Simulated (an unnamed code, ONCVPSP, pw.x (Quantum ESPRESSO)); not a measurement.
# Equation-of-state test of one ONCV potential (titanium (Ti))

* Element: Ti (Z = 22)
* Generator: ONCVPSP 4.0.1.1 (patched build)
* Type: optimised norm-conserving Vanderbilt (ONCV)
* Functional: PBE
* Relativity: scalar-relativistic
* Frozen core: [Ne] 3s2
* Valence charge: 10
* Reference configuration: 3p6 3d2 4s2
* Partial waves: 4s: rc 2.50 bohr, ncon 3, nbas 8, qcut 2.3 1/bohr, 2 projectors, debl 0.5 Ha; 3p: rc 1.50 bohr, ncon 4, nbas 7, qcut 7.5 1/bohr, 2 projectors, debl 0.7 Ha; 3d: rc 2.45 bohr, ncon 3, nbas 7, qcut 7.1 1/bohr, 3 projectors, debl 3.9 Ha
* Local potential: polynomial inside 1.40 bohr (lpopt 5, dvloc0 4 Ha)
* Core correction: Teter function, fcfact 4.5, rcfact 1.55

In the p channel the program set the typed energies aside and used -1.428, 0.250 Ha.

Atomic tests: cutoffs needed: 20 Ha and 24 Ha (the cutoffs (Ha) at which the residual kinetic energy of the hardest occupied pseudo-wave falls to 1 and 0.1 mHa per electron); ghost test: no bound ghost flagged; GHOST(+) flagged for s at 28.8 eV; largest excitation error: +340 meV (all-electron minus pseudo) for 3p6 3d1 4s0, out of 4 test configurations.

Crystal test: bcc Ti in pw.x 7.5, no spin, 14³ k-points, Fermi–Dirac smearing 0.01 Ry, cutoffs 55/220 Ry. The lattice is a test structure that the element need not adopt, and mesh and smearing are coarse.

pw.x input:

```
&control
  calculation='scf', prefix='x', pseudo_dir='./', outdir='./tmp', tstress=.true., disk_io='low'
/
&system
  ibrav=0, nat=1, ntyp=1, ecutwfc=55, ecutrho=220, nbnd=12,
  occupations='smearing', smearing='fd', degauss=0.01
/
&electrons
  conv_thr=1e-09, mixing_beta=0.4, electron_maxstep=70
/
ATOMIC_SPECIES
Ti 1.0 Ti.UPF
CELL_PARAMETERS angstrom
  -1.63062743 1.63062743 1.63062743
  1.63062743 -1.63062743 1.63062743
  1.63062743 1.63062743 -1.63062743
ATOMIC_POSITIONS crystal
Ti 0.0000 0.0000 0.0000
K_POINTS automatic
14 14 14 0 0 0
```

```bash
pw.x < Ti.scf.in > Ti.scf.out
```

Problem. How does the run end?

Solution. It converges; the pressure is 2.53 GPa against 0.23 GPa from all-electron LAPW. This is a poor potential for the solid. The generator flags a localised state at positive energy (s at 29 eV). The log shows:

```
     number of Kohn-Sham states=           12
     kinetic-energy cutoff     =      55.0000  Ry
     charge density cutoff     =     220.0000  Ry
     scf convergence threshold =      1.0E-09
     Exchange-correlation= PBE
     number of k points=   104  Fermi-Dirac smearing, width (Ry)=  0.0100
     iteration #  1     ecut=    55.00 Ry     beta= 0.40
     total energy              =     -80.23077958 Ry
     estimated scf accuracy    <       0.02394915 Ry
     iteration #  2     ecut=    55.00 Ry     beta= 0.40
     total energy              =     -80.23321496 Ry
     estimated scf accuracy    <       0.00116278 Ry
     iteration #  3     ecut=    55.00 Ry     beta= 0.40
     total energy              =     -80.23335318 Ry
     estimated scf accuracy    <       0.00011003 Ry
     iteration #  4     ecut=    55.00 Ry     beta= 0.40
     total energy              =     -80.23336073 Ry
     estimated scf accuracy    <       0.00000637 Ry
     iteration #  5     ecut=    55.00 Ry     beta= 0.40
     total energy              =     -80.23336092 Ry
     estimated scf accuracy    <       0.00000086 Ry
     iteration #  6     ecut=    55.00 Ry     beta= 0.40
     total energy              =     -80.23336105 Ry
     estimated scf accuracy    <       0.00000001 Ry
     iteration #  7     ecut=    55.00 Ry     beta= 0.40
     total energy              =     -80.23336105 Ry
     estimated scf accuracy    <          1.9E-09 Ry
     iteration #  8     ecut=    55.00 Ry     beta= 0.40
     the Fermi energy is    12.2889 ev
!    total energy              =     -80.23336105 Ry
     estimated scf accuracy    <          5.0E-11 Ry
     smearing contrib. (-TS)   =      -0.01029307 Ry
     The total energy is F=E-TS. E is the sum of the following terms:
     one-electron contribution =     -17.09251140 Ry
     hartree contribution      =      13.16007530 Ry
     xc contribution           =     -17.23976062 Ry
     ewald contribution        =     -59.05087126 Ry
     convergence has been achieved in   8 iterations
          total   stress  (Ry/bohr**3)                   (kbar)     P=       25.30
```

Time and hardware: one of the runs behind this, made with ONCVPSP, took 5.8 s of wall time on one thread of Arm Neoverse N1. Command: `oncvpsp.x < Ti.dat > Ti.out`. The machine was shared with other jobs, which can slow a run.
